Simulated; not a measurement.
# Sb: settings compared

The command:

```bash
dft run input.yaml --threads 1 --pin off --max-ram 2560MiB --backend cpu --events-out ev --progress --plain --runs-dir out
```

input.yaml:

```yaml
crystal:
  lattice:
    - [2.101509, 3.639915, 0.0]
    - [-2.101509, 3.639915, 0.0]
    - [0.0, -2.42661, 3.890786]
  atoms:
    - { symbol: Sb, position: [0.22764, 0.22764, 0.68292] }
    - { symbol: Sb, position: [0.77236, 0.77236, 0.31708] }
  symmetry: { tolerance: 0.0003 }
kpoints:
  mp_grid: { grid: [5, 5, 5], shift: [0, 0, 0] }
magnetization:
  spin_polarized: false
scf:
  occupations: { method: fermi_dirac }
hamiltonian:
  pseudopotentials: { kind: paw }
  xc: r2scan
basis:
  ecutwfc: 500
output:
  forces: true
  stress: true
  eigenvalues: true
```

Origin of the cell: a known structure type with other elements, at an estimated volume, so it need not be a known compound.

The smearing width isn't typed, so it takes its default of 0.1 eV.

Output of this run (shortened):

```
SCF iter   1: F=—  HF=-12998.175440 eV  Δρ=4.36e-3  dr2=4.65e-3  dr2_τ=2.58e-3
SCF iter   2: F=—  HF=-12998.189618 eV  Δρ=2.42e-3  dr2=1.74e-3  dr2_τ=2.81e-5
SCF iter   3: F=—  HF=-12998.190461 eV  Δρ=6.40e-4  dr2=1.65e-4  dr2_τ=7.55e-6
SCF iter   4: F=—  HF=-12998.190496 eV  Δρ=1.37e-4  dr2=1.32e-5  dr2_τ=1.77e-7
SCF iter   5: F=—  HF=-12998.190495 eV  Δρ=4.60e-5  dr2=1.73e-6  dr2_τ=2.84e-8
SCF iter   6: F=-12998.190496 eV  HF=-12998.190496 eV  Δρ=1.12e-5  dr2=9.69e-8  dr2_τ=3.35e-9
SCF 1 converged in 6 iterations: F = -12998.190496 eV  dr2 = 9.69e-8
SCF converged after 6 iterations
Free energy (F): -12998.190496 eV
Harris-Foulkes:  -12998.190496 eV  (|F-HF|=2.57e-8)
Internal energy: -12998.177398 eV  (E = F + TS)
E sigma→0 (E₀):  -12998.183947 eV
Entropy (-TS):   -0.013098 eV (-6.549 meV/atom)
Fermi energy:    10.532034 eV
--- Per-component energies (eV) ---
  E_band       = -354.601992
  E_kinetic    = 414.228519
  E_local      = -3212.130700  (includes V_loc(G=0)·N_el)
  E_nonlocal   = 726.386231
  E_hartree    = 1461.545465
  E_xc         = -255.272858
  E_vxc        = -206.330535  (∫ρ·V_xc dr)
  E_paw        = -9203.981331  (= ΣΔE_a)
  E_vpaw       = -1013.715115  (= ΣTr[D̂ρ^β])
  E_aug_tail   = -0.000001  (compensation charges beyond the density's cutoff)
  E_vtau       = 13.877476  (kinetic-family band-sum trace: ∫τ·v_τ [+ j·A + Jᵃ·Aᵃ] dr)
  E_ewald      = -2929.964796
  E_core_change = 1.012074  (= ΣΔE_core)
  E_smearing   = -0.013098  (= −TS)
  Σ components = -12998.190496   (vs F -12998.190496, Δ=0.00e0)
--- Forces (eV/Å), atoms counted from 1 ---
  atom   1  Sb     0.000000    -0.000000     0.758309
  atom   2  Sb    -0.000000     0.000000    -0.758309
  max |Σ_I F_I| component: 1.85e-17 eV/Å
--- Stress (GPa, compression-positive) ---
        6.552953       0.000000       0.000000
        0.000000       6.552953       0.000000
        0.000000       0.000000       3.763705
  P = ⅓ Tr σ = 5.6232 GPa (56.232 kbar)
```

The same input was run again with these changes:

1. `scf.n_extra_bands` default → 8
2. `basis.ecutwfc` 500 → "200 eV"; `crystal.symmetry` { tolerance: 0.0003 } → { detect: false }; `hamiltonian.xc` r2scan → pbe
3. `accuracy` default → high; `kpoints.mp_grid.grid` [5, 5, 5] → [8, 8, 8]
4. `magnetization` { spin_polarized: false } → { spin_polarized: true, spin_orbit: true }; `hamiltonian.pseudopotentials` { kind: paw } → { kind: nc }; `scf.max_iter` default → 100; typed moments: none

```
 run            end  SCF iterations  P (GPa)  max force component (eV/Å)  moment (μB)  ΔE(σ→0) (meV/atom)
base      converged               6     5.62                       0.758            –                   0
   1      converged               6     5.62                       0.758            –                0.00
   2      converged               7     3.64                       0.242            –                   –
   3      converged              10     5.70                       0.900            –               14.83
   4  input refused               0        –                           –            –                   –
```

Energies are compared only where functional, datasets, charge and starting cell are the same.

Not properties of the system: run 2 (too coarse or loose: `basis.ecutwfc` = "200 eV").

Caveats of the base run: no spin-orbit coupling, though heavy elements are present; the k mesh is coarse if the cell is a metal.

Run 2: the cutoff lies below the datasets' advice.

Time of the base run: 4.4 s of wall time on 1 CPU thread(s) of a shared host, from the program's own first density.
